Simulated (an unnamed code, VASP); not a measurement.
# Cross-check of SnSe between VASP and the unnamed code

One calculation is typed for both programs; each brings its own data sets and cutoff. How far apart do they land? The cell is taken from a series of VASP runs on this material, whose earlier steps may have relaxed, scaled or displaced it; both programs get it as it stands.

Method: plane waves, with VASP 6.6.1 beside it; band structure at HSE06, in the unnamed code.

**1. Starting point**

Symmetry: Pnma, No. 62, orthorhombic system. The conventional cell has a = 11.639 Å, b = 4.177 Å, c = 4.464 Å, α = 90.00°, β = 90.00°, γ = 90.00°. Nearest to Sn lie 5 Se at 2.78 to 3.35 Å. Se has 5 Sn at 2.78 to 3.35 Å nearest. Farther neighbours and most contacts between anions are not listed.

**2. The unnamed code: band structure, HSE06**

The unnamed code runs on its default PAW (the set named soft_2) files.

Levels along a path test the potential and the projectors away from the mesh points.

input.yaml

```yaml
crystal:
  lattice:
    - [11.6393714403, 0.0, 0.0]
    - [0.0, 4.1772845642, 0.0]
    - [0.0, 0.0, 4.4635356242]
  atoms:
    - { symbol: Sn, position: [0.6184972477, 0.75, 0.3926841199] }
    - { symbol: Sn, position: [0.8815027523, 0.25, 0.8926841199] }
    - { symbol: Sn, position: [0.3815027523, 0.25, 0.6073158801] }
    - { symbol: Sn, position: [0.1184972477, 0.75, 0.1073158801] }
    - { symbol: Se, position: [0.144525617, 0.25, 0.5255879173] }
    - { symbol: Se, position: [0.644525617, 0.25, 0.9744120827] }
    - { symbol: Se, position: [0.355474383, 0.75, 0.0255879173] }
    - { symbol: Se, position: [0.855474383, 0.75, 0.4744120827] }
hamiltonian:
  xc: { exchange: pbe, correlation: pbe, exx: { coeff: 0.25, omega: 0.2 } }
  pseudopotentials: { kind: paw }
kpoints:
  mp_grid: { grid: [2, 4, 3] }
  band_path:
    path:
      - [0.0, 0.0, 0.0]
      - [0.0, 0.3, 0.0]
      - [0.0, 0.5, 0.0]
      - [0.0, 0.5, 0.5]
      - [0.0, 0.0, 0.4]
      - [0.0, 0.0, 0.3]
      - [0.1, 0.0, 0.0]
      - [0.5, 0.2, 0.0]
      - [0.5, 0.5, 0.2]
      - [0.5, 0.2, 0.5]
      - [0.5, 0.0, 0.2]
      - [0.4, 0.0, 0.5]
      - [0.1, 0.5, 0.0]
      - [0.5, 0.5, 0.5]
    npoints: 1
scf:
  occupations: { method: gaussian, width: 0.05 }
  n_extra_bands: 10
output:
  forces: true
  stress: true
  eigenvalues: true
```

Launch:

```sh
> dft run input.yaml --threads 4 --pin off --max-ram 9216MiB --backend cpu --events-out ev --progress --plain --runs-dir out
```

Numbers of over 12 decimals in the logs are rounded to 6 here.

Output:

```text
Warning: output.stress: scf.convergence.dr2_threshold = 1e-7 eV (the SCF's general default) is looser than the 8e-10 eV advised for a printed stress (1e-10 eV for each atom of the cell: 8). What an SCF threshold leaves in a stress goes as its square root, and in the free energy as the threshold itself, and one threshold admits the most on a small cell: [figures from the program's tests cut] Set scf.convergence.dr2_threshold to 8e-10 eV or tighter. The threshold is an SCF's pass mark: one that does not reach it within its budget of iterations ends unconverged, or closes short of it on a stop that the run arms, and scf.convergence.dr2_threshold's page says what that costs each kind of run
Warning: output.stress: scf.exx.energy_threshold = 1e-6 eV is looser than the 8e-8 eV advised for a stress under a hybrid functional (1e-8 eV for each atom of the cell: 8). Every SCF of the exchange loop can meet its threshold on dr2 while the loop round them stops early: no threshold on dr2 bounds what that leaves in the stress. Set scf.exx.energy_threshold to 8e-8 eV or tighter. The threshold is the loop's pass mark: a loop that does not reach it within its budget of cycles ends unconverged, and scf.exx.energy_threshold's page has the law
scf.n_extra_bands = 10 over 60 filled bands (N_el = 120.0): the run solves 70 bands
Engine: dft, aarch64-unknown-linux-gnu
Pseudopotentials: kind: paw
Pseudopotential: Sn, paw, valence charge 14, recommended cutoff 420 eV (normal), Sn.paw
Pseudopotential: Se, paw, valence charge 16, recommended cutoff 420 eV (normal), Se.paw
Functional definition: unnamed
  parameter a_1 = 0.25
  parameter omega_1 = 0.2/angstrom
  exchange = pbe_x + (-a_1)*pbe_x_sr(omega_1) + a_1*exact_x_sr(omega_1)
  correlation = pbe_c
Crystal: 8 atoms, lattice volume = 217.021 Å³
Basis set: ecut = 420 eV, 4249 PW (Γ), exchange–correlation on 160×60×60 points (8 copies of the dense FFT grid, shifted against one another)
Bands: 70, of which v1, the nominal top of the filled ones, is band 60 counted from 1 (59 counted from 0)
Symmetry: 8 space group operations
Space group: Pnma (ITA 62), of the structure as read, at distance tolerance 6.0e-5 Å
k-points: 12 of 24
Non-local potential: Sn, projectors of the file, l = 0: 2, l = 1: 2, l = 2: 2, l = 3: 2
Non-local potential: Se, projectors of the file, l = 0: 2, l = 1: 2, l = 2: 3, l = 3: 1
PAW form: soft (Blöchl's): semilocal exchange-correlation on the pseudo side does not see the compensation charge
PAW frozen core: Sn, regenerated for the run's functional, and the local potential with it (the file was generated under x = pbe(κ = 0.804, μ = 0.219515), c = pbe(β = 0.066725))
PAW frozen core: Se, regenerated for the run's functional, and the local potential with it (the file was generated under x = pbe(κ = 0.804, μ = 0.219515), c = pbe(β = 0.066725))
PAW one-centre angular grid: Sn, 590 points (default); XC on 64 Gauss nodes
PAW one-centre angular grid: Se, 590 points (default); XC on 64 Gauss nodes
Initial density: superposition of atomic densities (neutral atoms: chi_scale 0, normalization atom), corrected by the library's trained network
Initial wavefunctions: pseudopotential atomic-orbital guess
Functional: x = pbe(κ = 0.804, μ = 0.219515), c = pbe(β = 0.066725), warm-up for x = pbe(κ = 0.804, μ = 0.219515) + 0.25 (exact − pbe) at short range (hse, ω = 0.2 Å⁻¹), c = pbe(β = 0.066725)
SCF iter   1: F=—  HF=-45976.669261 eV  |F-HF|=—  |Δ(HF+E_count)|=         —  Δρ=1.44e-3  dr2=5.15e-3  ethr=1.77e-3  ⟨swp⟩=6.6  Hψ=3219  notcnv=0
preconditioner: auto → none  [insulator: Δε(μ)=0.629 eV  Ē_g=16.348 eV  σ=0.050 eV  W_gap=1.00  n_scr=56 (ndim 8)  ℏωp=22.5 eV  f_vac=0.002  D(μ)=0.00/eV (n_scr^D=0)]
SCF iter   2: F=—  HF=-45976.671343 eV  |F-HF|=—  |Δ(HF+E_count)|=   2.08e-3  Δρ=6.85e-4  dr2=1.30e-3  ethr=4.29e-6  ⟨swp⟩=4.2  Hψ=2762  notcnv=0
SCF iter   3: F=—  HF=-45976.671398 eV  |F-HF|=—  |Δ(HF+E_count)|=   5.57e-5  Δρ=3.43e-4  dr2=2.54e-4  ethr=1.08e-6  ⟨swp⟩=4.0  Hψ=2123  notcnv=0
SCF iter   4: F=—  HF=-45976.671496 eV  |F-HF|=—  |Δ(HF+E_count)|=   9.76e-5  Δρ=1.65e-4  dr2=4.16e-5  ethr=2.11e-7  ⟨swp⟩=3.0  Hψ=1752  notcnv=0
iter 5 solved again at ethr=3.07e-9 eV; its pass at ethr=3.47e-8 eV (dr2=3.68e-6 eV) is discarded
SCF iter   5: F=-45976.671534 eV  HF=-45976.671531 eV  |F-HF|=3.07e-6  |Δ(HF+E_count)|=   3.51e-5  Δρ=5.30e-5  dr2=3.29e-6  ethr=3.07e-9  ⟨swp⟩=4.0  Hψ=3898  notcnv=0
eigensolver tolerance schedule: the retry pair's looser diagonalisation over-reported the residual by 0.12 of it (diagonalisation noise at 0.13 of the residual, at the tolerance the schedule requests for it); recorded, not acted on — ethr = c·dr2/N_el stays at c = 1.0e-1
SCF 1 stopped early in 5 iterations: F = -45976.671534 eV  dr2 = 3.29e-6
  greatest PAW one-centre occupation: 1.000 electrons in one spin orbital (limit 2), on the Se atom at site 6 (counted from 0), in its partial waves of l = 2
Initial density: handed on by an earlier stage of this run
Initial wavefunctions: those handed on with the density
Functional: x = pbe(κ = 0.804, μ = 0.219515) + 0.25 (exact − pbe) at short range (hse, ω = 0.2 Å⁻¹), c = pbe(β = 0.066725)
[...]
Residual-converged pass: ⟨swp⟩=4.4  Hψ=2551  notcnv=0  max |occ|·‖R‖ = 6.6e-6 eV (tolerance 6.7e-6 eV)  dr2=4.52e-6  dr2_onsite=1.88e-7  max |Δocc| = 1.6e-55
hybrid outer 1: dexx = +3.257e-2 eV, tail = 3.50e-4 eV
Exchange kernel: α = 0.2500, screened, ω = 0.2000 Å⁻¹, Wigner–Seitz truncation, v(0) = 1108.9571 eV·Å³, q-mesh 2×4×3, nearest image of the exchange supercell L = 13.39 Å, pair-density grid 50×20×20, without the augmentation charges, whose exchange is taken in its separable form by FFT convolution over the k-point mesh (sized by the pseudopotential files, 80×30×30 at the most), smooth part of the exact exchange by density-matrix convolution
Frozen-core exchange: fock
SCF iter   1: F=—  HF=-45998.901335 eV  |F-HF|=—  |Δ(HF+E_count)|=         —  Δρ=4.65e-5  dr2=5.20e-6  ethr=1.46e-6  ⟨swp⟩=4.7  Hψ=1830  notcnv=0
preconditioner: auto → none  [insulator: Δε(μ)=1.060 eV  Ē_g=9.540 eV  σ=0.050 eV  W_gap=1.00  n_scr=56 (ndim 8)  ℏωp=15.9 eV  f_vac=0.002  D(μ)=0.00/eV (n_scr^D=0)]
SCF iter   2: F=—  HF=-45998.901344 eV  |F-HF|=—  |Δ(HF+E_count)|=   9.26e-6  Δρ=2.89e-5  dr2=1.77e-6  ethr=3.82e-9  ⟨swp⟩=5.0  Hψ=2934  notcnv=0
SCF iter   3: F=—  HF=-45998.901344 eV  |F-HF|=—  |Δ(HF+E_count)|=   3.32e-7  Δρ=1.17e-5  dr2=8.35e-7  ethr=9.66e-10  ⟨swp⟩=3.0  Hψ=1731  notcnv=0
SCF iter   4: F=—  HF=-45998.901348 eV  |F-HF|=—  |Δ(HF+E_count)|=   4.22e-6  Δρ=9.95e-6  dr2=3.98e-7  ethr=7.66e-11  ⟨swp⟩=5.0  Hψ=3360  notcnv=0
SCF iter   5: F=—  HF=-45998.901348 eV  |F-HF|=—  |Δ(HF+E_count)|=   1.20e-7  Δρ=2.06e-6  dr2=2.07e-8  ethr=7.66e-11  ⟨swp⟩=4.5  Hψ=2178  notcnv=0
SCF iter   6: F=—  HF=-45998.901348 eV  |F-HF|=—  |Δ(HF+E_count)|=   9.00e-8  Δρ=1.19e-6  dr2=5.91e-9  ethr=6.77e-12  ⟨swp⟩=5.0  Hψ=2439  notcnv=0
SCF iter   7: F=-45998.901348 eV  HF=-45998.901348 eV  |F-HF|=1.82e-10  |Δ(HF+E_count)|=   1.83e-9  Δρ=2.61e-7  dr2=1.33e-9  ethr=4.21e-12  ⟨swp⟩=3.2  Hψ=1664  notcnv=0
SCF 3 converged in 7 iterations: F = -45998.901348 eV  dr2 = 1.33e-9
  Residual-converged pass: ⟨swp⟩=3.6  Hψ=2150  notcnv=0  max |occ|·‖R‖ = 8.6e-7 eV (tolerance 8.9e-7 eV)  dr2=1.28e-9  dr2_onsite=1.02e-11  max |Δocc| = 1.8e-58
  greatest PAW one-centre occupation: 1.000 electrons in one spin orbital (limit 2), on the Se atom at site 7 (counted from 0), in its partial waves of l = 2
hybrid outer 2: dexx = +4.252e-6 eV, tail = 1.41e-7 eV, Δε = 2.91e-3 eV (about 1.10e-4 eV left of the loop's levels), ΔF = 1.74e-2 eV/Å (tail 3.05e-3)
Exchange kernel: α = 0.2500, screened, ω = 0.2000 Å⁻¹, Wigner–Seitz truncation, v(0) = 1108.9571 eV·Å³, q-mesh 2×4×3, nearest image of the exchange supercell L = 13.39 Å, pair-density grid 50×20×20, without the augmentation charges, whose exchange is taken in its separable form by FFT convolution over the k-point mesh (sized by the pseudopotential files, 80×30×30 at the most), smooth part of the exact exchange by density-matrix convolution
Frozen-core exchange: fock
SCF iter   1: F=—  HF=-45998.901347 eV  |F-HF|=—  |Δ(HF+E_count)|=         —  Δρ=1.34e-6  dr2=3.92e-9  ethr=5.88e-10  ⟨swp⟩=6.2  Hψ=2073  notcnv=0
preconditioner: auto → none  [insulator: Δε(μ)=1.061 eV  Ē_g=9.541 eV  σ=0.050 eV  W_gap=1.00  n_scr=56 (ndim 8)  ℏωp=15.9 eV  f_vac=0.002  D(μ)=0.00/eV (n_scr^D=0)]
SCF iter   2: F=-45998.901347 eV  HF=-45998.901347 eV  |F-HF|=1.60e-10  |Δ(HF+E_count)|=   1.32e-9  Δρ=3.67e-7  dr2=1.21e-9  ethr=2.41e-12  ⟨swp⟩=4.3  Hψ=2799  notcnv=0
SCF 4 converged in 2 iterations: F = -45998.901347 eV  dr2 = 1.21e-9
  Residual-converged pass: ⟨swp⟩=2.4  Hψ=1507  notcnv=0  max |occ|·‖R‖ = 9.7e-7 eV (tolerance 1.1e-6 eV)  dr2=1.21e-9  dr2_onsite=1.79e-10  max |Δocc| = 2.0e-60
hybrid outer 3: dexx = +3.336e-9 eV, tail = 2.90e-9 eV, Δε = 3.91e-5 eV (about 7.78e-6 eV left of the loop's levels), ΔF = 1.38e-4 eV/Å (tail 4.37e-4)
NSCF: frozen V_eff on 14 k-points
hybrid SCF converged: 3 outer / 16 inner (+5 warm-up), last move |dexx| = 3.34e-9 eV, tail = 2.90e-9 eV
Stability not checked: this state was not tested for a lower state beside it, because the functional holds exact exchange (a hybrid, or Hartree-Fock), whose exchange loop this test does not read (fock_operator; see scf.lower_state_search)
Free energy (F): -45998.901347 eV
Frozen-core exchange: fock
Harris-Foulkes:  -45998.901347 eV  (|F-HF|=1.60e-10)
Internal energy: -45998.901347 eV  (E = F + TS)
E sigma→0 (E₀):  -45998.901347 eV
Fermi energy:    9.019620 eV
--- Per-component energies (eV) ---
  E_band       = -2207.127912
  E_kinetic    = 1208.574905
  E_local      = -13354.151167  (includes V_loc(G=0)·N_el)
  E_nonlocal   = -2520.233820
  E_hartree    = 7034.755674
  E_xc         = -1536.569760
  E_vxc        = -622.100718  (∫ρ·V_xc dr)
  E_exx        = -419.276651  (= α·E_x^exact, valence–valence)
  E_paw        = -24189.857027  (= ΣΔE_a)
  E_vpaw       = -150.173502  (= ΣTr[D̂ρ^β])
  E_aug_tail   = -0.002382  (compensation charges beyond the density's cutoff)
  E_ewald      = -12218.896388
  E_core_change = -3.244731  (= ΣΔE_core)
  E_smearing   = -0.000000  (= −TS)
  E_closure    = -0.000000  (closes the sum)
  Σ components = -45998.901347   (vs F -45998.901347, Δ=0.00e0)
--- Forces (eV/Å), atoms counted from 1 ---
  atom   1  Sn     0.19309169     0.00000000    -0.16547035
  atom   2  Sn    -0.19309169     0.00000000    -0.16547035
  atom   3  Sn    -0.19309169    -0.00000000     0.16547035
  atom   4  Sn     0.19309169    -0.00000000     0.16547035
  atom   5  Se     0.04745573     0.00000000    -0.17892762
  atom   6  Se     0.04745573    -0.00000000     0.17892762
  atom   7  Se    -0.04745573     0.00000000    -0.17892762
  atom   8  Se    -0.04745573    -0.00000000     0.17892762
  max |Σ_I F_I| component: 2.78e-17 eV/Å
--- Stress (GPa, compression-positive) ---
       -0.205714       0.000000       0.000000
        0.000000      -0.679076      -0.000000
        0.000000      -0.000000      -0.736914
  P = ⅓ Tr σ = -0.5406 GPa (-5.406 kbar)
--- Band table (eV; the first three rows and the last of 12) ---
  k-point 0: bands = [... 56 lower, 6.6659, 7.0754, 7.6793, 7.8613, 9.5493, 11.9854, 12.1086, 12.1260, ... 6 higher]
  k-point 1: bands = [... 56 lower, 7.1810, 7.7715, 7.9906, 8.4883, 9.8381, 10.3140, 10.5388, 10.7939, ... 6 higher]
  k-point 2: bands = [... 56 lower, 6.8284, 7.5700, 7.6611, 8.1327, 9.9628, 10.0257, 11.3789, 11.4988, ... 6 higher]
  k-point 11: bands = [... 56 lower, 6.6746, 6.6746, 6.6746, 6.6746, 11.5956, 11.5956, 11.5956, 11.5956, ... 6 higher]
```

It took 4.1 min on 4 threads of Arm Neoverse V1, shared host; peak memory 3.5 GiB.

(Continued in part 2 of 2.)

[Lines on the potential files, build, host, timing and source positions are cut from VASP's logs without a mark.]

[Logs are printed without paths, hosts, clocks, repeated set-up lines and the standing remarks that a program may print on its own settings, such as how far it seeks lower states.]

[Hosts, paths, dates, database ids (printed as entryN), source tags and the programs' standing remarks are cut or masked in the printed files.]
